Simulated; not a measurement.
All numbers below come from an electronic-structure code, DFT PBE, scalar-relativistic, plane waves, PAW. All cells share a 420 eV cutoff and Γ-centred k meshes spaced at most about 0.3 Å⁻¹ (about 0.25 or finer for metals, 2π included). Spin is collinear.

Each guess is relaxed in cell and atoms at zero pressure, on a coarse mesh first where it starts far from rest and then on a converged one. The steps can't lower the symmetry of the start, but it can rise. Energies are static (0 K, no zero-point motion).

Two unrelaxed guesses for EuZrF4:

Guess 1. (collinear spin from parallel moments)

```yaml
crystal:
  lattice:
    - [0.00000, 3.71391, 3.71391]
    - [3.71391, 0.00000, 3.71391]
    - [3.71391, 3.71391, 0.00000]
  atoms:
    - { symbol: Eu, position: [0.00000, 0.00000, 0.00000] }
    - { symbol: Zr, position: [0.25000, 0.25000, 0.25000] }
    - { symbol: F, position: [0.62527, 0.62527, 0.12418] }
    - { symbol: F, position: [0.62527, 0.62527, 0.62527] }
    - { symbol: F, position: [0.12418, 0.62527, 0.62527] }
    - { symbol: F, position: [0.62527, 0.12418, 0.62527] }
```

Guess 2. (collinear spin from parallel moments)

```yaml
crystal:
  lattice:
    - [4.20336, 0.00000, 0.00000]
    - [0.00000, 4.20336, 0.00000]
    - [0.00000, 0.00000, 5.13256]
  atoms:
    - { symbol: Eu, position: [0.50000, 0.50000, 0.00000] }
    - { symbol: Zr, position: [0.50000, 0.50000, 0.50000] }
    - { symbol: F, position: [0.00000, 0.50000, 0.69947] }
    - { symbol: F, position: [0.50000, 0.00000, 0.69947] }
    - { symbol: F, position: [0.00000, 0.50000, 0.30053] }
    - { symbol: F, position: [0.50000, 0.00000, 0.30053] }
```

Task: Where do they end, and which end is lower?

Result: Guess 2 ends lower, by 1.39 eV/atom. Guess 1: F-43m at 17.1 Å³/atom → F-43m at 13.1 Å³/atom; Guess 2: P4/mmm at 15.1 Å³/atom → P4/mmm at 14.7 Å³/atom. Counting F atoms around Eu and Zr (those within 1.25 times the shortest such distance or 1.15 times the sum of covalent radii, 1.27 where that leaves under three; the shortest distance is added where it exceeds 1.18 times the sum of covalent radii), the end of guess 1 has Eu 12, Zr 12 from 2.8 Å and the end of guess 2 has Eu 8, Zr 8. End of guess 1. Conventional cell: a = 6.793 Å. Eu has 12 F at 2.82 Å and 4 Zr at 2.94 Å; Zr has 12 F at 2.82 Å and 4 Eu at 2.94 Å; F is surrounded by 6 F at 2.40–2.41 Å, 3 Zr at 2.82 Å and 3 Eu at 2.82 Å. End of guess 2. Conventional cell: a = 3.783 Å, c = 6.175 Å. Eu has 8 F at 2.61 Å and 2 Zr at 3.09 Å; Zr is surrounded by 8 F at 2.29 Å and 2 Eu at 3.09 Å; around F lie 2 Zr at 2.29 Å, 5 F at 2.58–2.67 Å and 2 Eu at 2.61 Å.

Ends held by symmetry can be saddle points. Neither end is the lowest form computed: that has Eu and Zr ordered on fluorite sites, space group P4/mmm (No. 123) and lies 114 meV/atom below the better end. In such compounds of Eu a zero gap at this level may well be an artefact, since no Hubbard U is applied. Another magnetic order may lie lower. Some candidate types were left out of the draw beforehand, so a known form may be missing.
